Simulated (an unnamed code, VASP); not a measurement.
## Si26C27 (V_Si) in two plane-wave programs

Aim: how closely do two programs agree when they are given the same cell, functional and k mesh? Of the first pair: The structure shown is the start of the unnamed-code relaxation below; VASP solves that cell, so the two are compared at the walk's first step.

Method: plane waves, with VASP 6.6.1 beside it; r2SCAN, in the unnamed code.

**1. The structure**

The cell holds 53 atoms: 26 Si and 27 C. Cell: a = 8.964 Å, b = 8.964 Å, c = 8.964 Å, α = 60.0°, β = 60.0°, γ = 60.0°. It derives from SiC (SiC (F-43m)). Nearest the centre at fractional (0.333, 0.667, 0.667): C35 at 1.78 Å, C43 at 1.78 Å, C44 at 1.82 Å, C41 at 1.83 Å, Si11 at 2.94 Å, Si12 at 2.96 Å, Si26 at 2.96 Å, Si23 at 2.97 Å. The cell carries charge +2.

**2. The unnamed code: relaxation, r2SCAN**

The unnamed code runs on its PAW soft_1 files.

The two programs are compared at the cell with which this relaxation starts, whose forces are those of its first step.

Input file input.yaml:

```yaml
crystal:
  lattice:
    - [0.0, 6.33884207, 6.33884207]
    - [6.33884207, 0.0, 6.33884207]
    - [6.33884207, 6.33884207, 0.0]
  atoms:
    - { symbol: Si, position: [0.0, 0.0, 0.0] }
    - { symbol: C, position: [0.08333333, 0.08333333, 0.08333333] }
    - { symbol: Si, position: [0.0, 0.0, 0.33333333] }
    - { symbol: C, position: [0.08333333, 0.08333333, 0.41666667] }
    - { symbol: Si, position: [0.0, 0.0, 0.66666667] }
    - { symbol: C, position: [0.08333333, 0.08333333, 0.75] }
    - { symbol: Si, position: [0.0, 0.33333333, 0.0] }
    - { symbol: C, position: [0.08333333, 0.41666667, 0.08333333] }
    - { symbol: Si, position: [0.0, 0.33333333, 0.33333333] }
    - { symbol: C, position: [0.08333333, 0.41666667, 0.41666667] }
    - { symbol: Si, position: [0.0, 0.33333333, 0.66666667] }
    - { symbol: C, position: [0.08333333, 0.41666667, 0.75] }
    - { symbol: Si, position: [0.0, 0.66666667, 0.0] }
    - { symbol: C, position: [0.08333333, 0.75, 0.08333333] }
    - { symbol: Si, position: [0.0, 0.66666667, 0.33333333] }
    - { symbol: C, position: [0.08333333, 0.75, 0.41666667] }
    - { symbol: Si, position: [0.0, 0.66666667, 0.66666667] }
    - { symbol: C, position: [0.08333333, 0.75, 0.75] }
    - { symbol: Si, position: [0.33333333, 0.0, 0.0] }
    - { symbol: C, position: [0.41666667, 0.08333333, 0.08333333] }
    - { symbol: Si, position: [0.33333333, 0.0, 0.33333333] }
    - { symbol: C, position: [0.41666667, 0.08333333, 0.41666667] }
    - { symbol: Si, position: [0.33333333, 0.0, 0.66666667] }
    - { symbol: C, position: [0.41666667, 0.08333333, 0.75] }
    - { symbol: Si, position: [0.33333333, 0.33333333, 0.0] }
    - { symbol: C, position: [0.41666667, 0.41666667, 0.08333333] }
    - { symbol: Si, position: [0.33333333, 0.33333333, 0.33333333] }
    - { symbol: C, position: [0.41666667, 0.41666667, 0.41666667] }
    - { symbol: Si, position: [0.33333333, 0.33333333, 0.66666667] }
    - { symbol: C, position: [0.41666667, 0.41666667, 0.75] }
    - { symbol: Si, position: [0.33333333, 0.66666667, 0.0] }
    - { symbol: C, position: [0.41666667, 0.75, 0.08333333] }
    - { symbol: Si, position: [0.33333333, 0.66666667, 0.33333333] }
    - { symbol: C, position: [0.41666667, 0.75, 0.41666667] }
    - { symbol: C, position: [0.41666667, 0.75, 0.75] }
    - { symbol: Si, position: [0.66666667, 0.0, 0.0] }
    - { symbol: C, position: [0.75, 0.08333333, 0.08333333] }
    - { symbol: Si, position: [0.66666667, 0.0, 0.33333333] }
    - { symbol: C, position: [0.75, 0.08333333, 0.41666667] }
    - { symbol: Si, position: [0.66666667, 0.0, 0.66666667] }
    - { symbol: C, position: [0.75, 0.08333333, 0.75] }
    - { symbol: Si, position: [0.66666667, 0.33333333, 0.0] }
    - { symbol: C, position: [0.75, 0.41666667, 0.08333333] }
    - { symbol: Si, position: [0.66666667, 0.33333333, 0.33333333] }
    - { symbol: C, position: [0.75, 0.41666667, 0.41666667] }
    - { symbol: Si, position: [0.66666667, 0.33333333, 0.66666667] }
    - { symbol: C, position: [0.75, 0.41666667, 0.75] }
    - { symbol: Si, position: [0.66666667, 0.66666667, 0.0] }
    - { symbol: C, position: [0.75, 0.75, 0.08333333] }
    - { symbol: Si, position: [0.66666667, 0.66666667, 0.33333333] }
    - { symbol: C, position: [0.75, 0.75, 0.41666667] }
    - { symbol: Si, position: [0.66666667, 0.66666667, 0.66666667] }
    - { symbol: C, position: [0.75, 0.75, 0.75] }
  host:
    repeats: [3, 3, 3]
    atoms:
      - { symbol: Si, position: [0.0, 0.0, 0.0] }
      - { symbol: C, position: [0.25, 0.25, 0.25] }
total_charge: 2
basis:
  ecutwfc: 500
  xc_grid: 2
hamiltonian:
  xc: r2scan
  pseudopotentials: { kind: paw, paw: { folder: soft_1 } }
kpoints:
  mp_grid: { grid: [2, 2, 2], shift: [0.5, 0.5, 0.5] }
scf:
  occupations: { method: fixed }
  max_iter: 80
output:
  forces: true
  charged_corrections:
    epsilon: 7.06
    static_epsilon: 10.43
    defect_position: [0.333333, 0.666667, 0.666667]
relax:
  f_tol: 0.02
  max_steps: 80
  random_displacement: { amplitude: 0.05, seed: 3566 }
checkpoint:
  write: "../qp2.relax.run"
  compress: false
  write_wavefunctions: true
  write_every: 100000
```

Launch:

```bash
$ dft run input.yaml --threads 8 --pin off --max-ram 15073MiB --backend cpu --events-out ev --progress --plain --runs-dir out
```

Numbers of over 12 decimals in the logs are rounded to 6 here.

Output:

```text
Engine: dft, aarch64-unknown-linux-gnu
Pseudopotentials: kind: paw
Pseudopotential: Si, paw, valence charge 4, recommended cutoff 500 eV (meta_gga), soft_1/Si.paw
Pseudopotential: C, paw, valence charge 4, recommended cutoff 500 eV (meta_gga), soft_1/C.paw
Functional definition: r2SCAN
  parameter k0 = 0.174
  parameter k1 = 0.065
  parameter a1 = 4.9479
  exchange = r2scan_x(k0 = k0, k1 = k1, a1 = a1)
  correlation = r2scan_c
Crystal: 53 atoms, lattice volume = 509.401 Å³
Basis set: ecut = 500 eV, 12939 PW (Γ), exchange–correlation on 144×144×144 points (8 copies of the dense FFT grid, shifted against one another)
Bands: 158, of which v1, the nominal top of the filled ones, is band 105 counted from 1 (104 counted from 0)
Symmetry: 1 space group operations
k-points: 4 of 8 (time reversal used)
Non-local potential: Si, projectors of the file, l = 0: 2, l = 1: 2, l = 2: 1
Non-local potential: C, projectors of the file, l = 0: 2, l = 1: 2, l = 2: 1
PAW form: soft (Blöchl's): semilocal exchange-correlation on the pseudo side does not see the compensation charge
PAW frozen core: Si, regenerated for the run's functional (the file was generated under x = pbe(κ = 0.804, μ = 0.219515), c = pbe(β = 0.066725))
PAW frozen core: C, regenerated for the run's functional (the file was generated under x = pbe(κ = 0.804, μ = 0.219515), c = pbe(β = 0.066725))
PAW one-centre angular grid: Si, 302 points (default); XC on 160 Gauss nodes
PAW one-centre angular grid: C, 302 points (default); XC on 219 of its mesh's 2255 points in the sphere
Initial density: superposition of atomic densities (chi_scale 0.1, normalization cell, long waves kept (reshape's long-wave potential 0.08 eV rms))
Initial wavefunctions: pseudopotential atomic-orbital guess
Functional: x = r2scan, c = r2scan; τ floored in thin density (d = 2e-4 eV/Å³)
SCF iter   1: F=—  HF=-23468.697983 eV  |F-HF|=—  |Δ(HF+E_count)|=         —  Δρ=1.54e-1  dr2=1.45e2  dr2_τ=1.59e1  ethr=3.10e-3  ⟨swp⟩=4.0  Hψ=2209  notcnv=0  defer=200
preconditioner: auto → Resta (q_TF=auto, 2.354 Å⁻¹)  ε∞=3.9  [insulator: Δε(μ)=1.261 eV  Ē_g=14.119 eV  n_scr=112 (ndim 8)  ℏωp=23.8 eV  f_vac=0.000  ε∞_Penn≈3.9]
SCF iter   2: F=—  HF=-23432.606666 eV  |F-HF|=—  |Δ(HF+E_count)|=    3.61e1  Δρ=5.58e-2  dr2=1.57e1  dr2_τ=1.98e0  ethr=3.10e-3  ⟨swp⟩=4.0  Hψ=1665  notcnv=0  defer=200
SCF iter   3: F=—  HF=-23433.233158 eV  |F-HF|=—  |Δ(HF+E_count)|=   6.26e-1  Δρ=2.88e-2  dr2=6.54e0  dr2_τ=4.05e-1  ethr=3.10e-3  ⟨swp⟩=3.0  Hψ=862  notcnv=0  defer=200
SCF iter   4: F=—  HF=-23432.924804 eV  |F-HF|=—  |Δ(HF+E_count)|=   3.08e-1  Δρ=1.35e-2  dr2=1.25e0  dr2_τ=4.77e-2  ethr=3.10e-3  ⟨swp⟩=2.8  Hψ=697  notcnv=0  defer=203
SCF iter   5: F=—  HF=-23432.931117 eV  |F-HF|=—  |Δ(HF+E_count)|=   6.31e-3  Δρ=4.42e-3  dr2=1.11e-1  dr2_τ=5.63e-3  ethr=5.96e-4  ⟨swp⟩=2.0  Hψ=548  notcnv=0  defer=203
SCF iter   6: F=—  HF=-23432.935027 eV  |F-HF|=—  |Δ(HF+E_count)|=   3.91e-3  Δρ=2.14e-3  dr2=4.26e-2  dr2_τ=2.79e-3  ethr=5.29e-5  ⟨swp⟩=3.0  Hψ=772  notcnv=0  defer=204
SCF iter   7: F=—  HF=-23432.932265 eV  |F-HF|=—  |Δ(HF+E_count)|=   2.76e-3  Δρ=6.04e-4  dr2=1.51e-3  dr2_τ=1.71e-4  ethr=2.03e-5  ⟨swp⟩=2.0  Hψ=448  notcnv=0  defer=204
SCF iter   8: F=—  HF=-23432.932872 eV  |F-HF|=—  |Δ(HF+E_count)|=   6.07e-4  Δρ=2.17e-4  dr2=2.42e-4  dr2_τ=2.02e-5  ethr=7.18e-7  ⟨swp⟩=2.0  Hψ=887  notcnv=0  defer=204
SCF iter   9: F=—  HF=-23432.932949 eV  |F-HF|=—  |Δ(HF+E_count)|=   7.74e-5  Δρ=1.14e-4  dr2=1.17e-4  dr2_τ=7.62e-6  ethr=1.15e-7  ⟨swp⟩=2.0  Hψ=781  notcnv=0  defer=204
SCF iter  10: F=—  HF=-23432.932947 eV  |F-HF|=—  |Δ(HF+E_count)|=   2.47e-6  Δρ=4.00e-5  dr2=1.13e-5  dr2_τ=9.15e-7  ethr=5.56e-8  ⟨swp⟩=2.2  Hψ=626  notcnv=0  defer=204
SCF iter  11: F=-23432.932946 eV  HF=-23432.932948 eV  |F-HF|=1.77e-6  |Δ(HF+E_count)|=   1.56e-6  Δρ=2.07e-5  dr2=3.31e-6  dr2_τ=2.59e-7  ethr=4.76e-9  ⟨swp⟩=4.0  Hψ=1784  notcnv=0
SCF 1 converged in 11 iterations: F = -23432.932946 eV  dr2 = 3.31e-6
  greatest PAW one-centre occupation: 0.688 electrons in one spin orbital (limit 2), on the C atom at site 34 (counted from 0), in its partial waves of l = 0
relax step   1: F+E_penalty+E_count = -23432.93294642 eV  Δ(F+E_penalty+E_count) = +0.000e0 eV  max|allowed force component| = 3.092e0 eV/Å  Δτ_max = 0.0000 Å  (11 SCF iters, dr2 threshold 1.00e-5 eV, accepted)
Initial density: handed on by an earlier stage of this run
Initial wavefunctions: those handed on with the density
iter 1 solved again at ethr=7.09e-4 eV; its pass at ethr=3.10e-3 eV (dr2=1.49e0 eV) is discarded
SCF iter   1: F=—  HF=-23435.219740 eV  |F-HF|=—  |Δ(HF+E_count)|=         —  Δρ=1.33e-2  dr2=1.50e0  dr2_τ=3.74e-1  ethr=7.09e-4  ⟨swp⟩=1.0  Hψ=2212  notcnv=0  defer=196
[...]
k-point 2: bands = [... 101 lower, 9.2843, 9.3822, 9.5182, 9.7636, 10.0384, 10.8496, 10.9413, 12.5951, ... 49 higher]
  k-point 3: bands = [... 101 lower, 9.2843, 9.3824, 9.5179, 9.7636, 10.0376, 10.8494, 10.9418, 12.5951, ... 49 higher]
--- Relaxed structure (6 steps of the walk, 6 accepted, 0 SCFs on fresh bases) ---
  F+E_penalty+E_count = -23435.95216612 eV   max|allowed force component| = 9.375e-3 eV/Å
  atoms:
    - { symbol: Si, position: [-0.00110054, 0.000626589, 0.00101233] }
    - { symbol: C, position: [0.082497, 0.083725, 0.084123] }
    - { symbol: Si, position: [-0.00116789, 0.000517094, 0.333563] }
    - { symbol: C, position: [0.081858, 0.084441, 0.416594] }
    - { symbol: Si, position: [0.00228407, 0.00451232, 0.663774] }
    - { symbol: C, position: [0.081897, 0.084756, 0.751264] }
    - { symbol: Si, position: [-0.0011637, 0.333158, 0.000902323] }
    - { symbol: C, position: [0.081874, 0.416183, 0.084825] }
    - { symbol: Si, position: [-0.000670421, 0.333673, 0.334071] }
    - { symbol: C, position: [0.082560, 0.416905, 0.417271] }
    - { symbol: Si, position: [-0.000559713, 0.333830, 0.666615] }
    - { symbol: C, position: [0.081841, 0.416202, 0.751171] }
    - { symbol: Si, position: [0.00228036, 0.663361, 0.00490462] }
    - { symbol: C, position: [0.081907, 0.750887, 0.085108] }
    - { symbol: Si, position: [-0.000530529, 0.666247, 0.334185] }
    - { symbol: C, position: [0.081861, 0.750794, 0.416578] }
    - { symbol: Si, position: [0.00275579, 0.663153, 0.663519] }
    - { symbol: C, position: [0.058948, 0.758309, 0.758694] }
    - { symbol: Si, position: [0.330983, 0.000900175, 0.00132005] }
    - { symbol: C, position: [0.416877, 0.082802, 0.083318] }
    - { symbol: Si, position: [0.329026, 0.00451288, 0.337051] }
    - { symbol: C, position: [0.416544, 0.084758, 0.416638] }
    - { symbol: Si, position: [0.328976, 0.00417156, 0.663722] }
    - { symbol: C, position: [0.416866, 0.082948, 0.751610] }
    - { symbol: Si, position: [0.329052, 0.336526, 0.00496549] }
    - { symbol: C, position: [0.416537, 0.416268, 0.085092] }
    - { symbol: Si, position: [0.331897, 0.333825, 0.334171] }
    - { symbol: C, position: [0.416457, 0.416214, 0.416565] }
    - { symbol: Si, position: [0.328763, 0.337151, 0.663483] }
    - { symbol: C, position: [0.423987, 0.393108, 0.758758] }
    - { symbol: Si, position: [0.328991, 0.663348, 0.00448884] }
    - { symbol: C, position: [0.416856, 0.751186, 0.083331] }
    - { symbol: Si, position: [0.328798, 0.663157, 0.337484] }
    - { symbol: C, position: [0.423960, 0.758316, 0.393678] }
    - { symbol: C, position: [0.422791, 0.757218, 0.757530] }
    - { symbol: Si, position: [0.666517, 0.00079502, 0.00124816] }
    - { symbol: C, position: [0.749466, 0.083829, 0.084204] }
    - { symbol: Si, position: [0.666286, 0.000625766, 0.333617] }
    - { symbol: C, position: [0.749393, 0.083730, 0.417225] }
    - { symbol: Si, position: [0.666576, 0.000905388, 0.665710] }
    - { symbol: C, position: [0.748550, 0.082834, 0.751609] }
    - { symbol: Si, position: [0.666278, 0.333232, 0.00101024] }
    - { symbol: C, position: [0.749396, 0.416820, 0.084117] }
    - { symbol: Si, position: [0.666183, 0.333153, 0.333549] }
    - { symbol: C, position: [0.750083, 0.416195, 0.416598] }
    - { symbol: Si, position: [0.670196, 0.336559, 0.663785] }
    - { symbol: C, position: [0.750358, 0.416273, 0.751258] }
    - { symbol: Si, position: [0.666566, 0.665308, 0.00130513] }
    - { symbol: C, position: [0.748529, 0.751166, 0.083261] }
    - { symbol: Si, position: [0.670171, 0.663381, 0.336993] }
    - { symbol: C, position: [0.750381, 0.750884, 0.416637] }
    - { symbol: Si, position: [0.669750, 0.663369, 0.663723] }
    - { symbol: C, position: [0.748595, 0.751196, 0.751584] }
```

The job ended after 3.1 min (8 threads of Arm Neoverse N1, shared host; peak memory 2.6 GiB).

Reading the cycles: dr2 is the Hartree energy of the density residual (eV), the measure of convergence; HF is the Harris–Foulkes estimate of the energy, which meets the free energy F at convergence.

(Part 1 of 2 ends here.)

[Lines on the potential files, build, host, timing and source positions are cut from VASP's logs without a mark.]

[Logs are printed without paths, hosts, clocks, repeated set-up lines and the standing remarks that a program may print on its own settings, such as how far it seeks lower states.]

[Hosts, paths, dates, database ids (printed as entryN), source tags and the programs' standing remarks are cut or masked in the printed files.]

[VASP runs that did not converge can be left out without a line of their own.]
